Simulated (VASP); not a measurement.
Set up this calculation in VASP 6.6.1, as the native input.

* Task: single point
* Functional: PBE
* Dispersion: D3(BJ)
* Potentials or basis: VASP PAW PBE potentials, release 64 (Mo_sv, S, Te)
* Cutoff: 520 eV
* k mesh: 9 × 9 × 1
* Occupations: gaussian, width 0.05 eV
* Spin: no spin polarisation
* Dipole correction: yes
* Further INCAR settings: ALGO = Fast; EDIFF = 1e-06; NBANDS = 35

The structure of TeMoS lies in POSCAR:

```
TeMoS
1.0
    3.3271964185      0.0000000000      0.0000000000
   -1.6635982092      2.8814366218      0.0000000000
    0.0000000000      0.0000000000     24.2792223025
Mo S Te
2 2 2
Direct
    0.0000000000      0.0000000000      0.2640429700
    0.6666666667      1.6666666667      0.5535749436
    0.3333333333      0.6666666667      0.3249532070
    0.3333333333      1.0000000000      0.6144851806
    0.3333333333      0.6666666667      0.1853436632
    0.3333333333      1.0000000000      0.4748756368
```

The cell was built by a generator and needn't be a form met in nature.

The cell isn't the ideal one: upper layer slid by (0/6, 2/6) of the cell.

One way to write it, as run:

INCAR

```
PREC     = Accurate       # precision mode
ENCUT    = 520            # plane-wave cutoff, eV
EDIFF    = 1E-6           # SCF threshold, eV
ISMEAR   = 0              # smearing method
SIGMA    = 0.05           # smearing width, eV
LREAL    = False          # projectors in reciprocal space
LASPH    = True           # aspherical terms in the spheres
NELM     = 100            # most SCF steps
ALGO     = Fast           # electronic algorithm
ISIF     = 2              # what is computed and relaxed
LWAVE    = False          # write WAVECAR
LCHARG   = True           # write CHGCAR
LDIPOL   = True         
IDIPOL   = 3            
DIPOL    = 0.5 0.5 0.403
GGA      = PE             # functional
IVDW     = 12             # dispersion correction
LELF     = True           # ELF
LVHAR    = True         
LVACPOTAV= True         
NBANDS   = 35             # bands
```

KPOINTS

```
Automatic mesh
0
Gamma
  9 9 1
```

Potentials or basis: VASP PAW PBE potentials, release 64 (Mo_sv, S, Te).

Launch:

```console
$ cat potpaw_PBE.64/Mo_sv/POTCAR potpaw_PBE.64/S/POTCAR potpaw_PBE.64/Te/POTCAR > POTCAR
$ mpirun -np 1 vasp_std > vasp.out
```

Results of the run:

The largest force is 0.099 eV/Å. The band gap on the k mesh is 0.08 eV, indirect (least direct gap 0.41 eV). The dispersion energy per atom is -0.408 eV and the ionisation potential of the upper face is 5.87 eV.

Caveat: spin-orbit coupling is left out, which moves the levels of the heavy elements.

Run time: 8.9 min on 1 thread of Intel(R) Xeon(R) 6975P-C (Granite Rapids), on a shared host, peak memory 0.57 GiB.
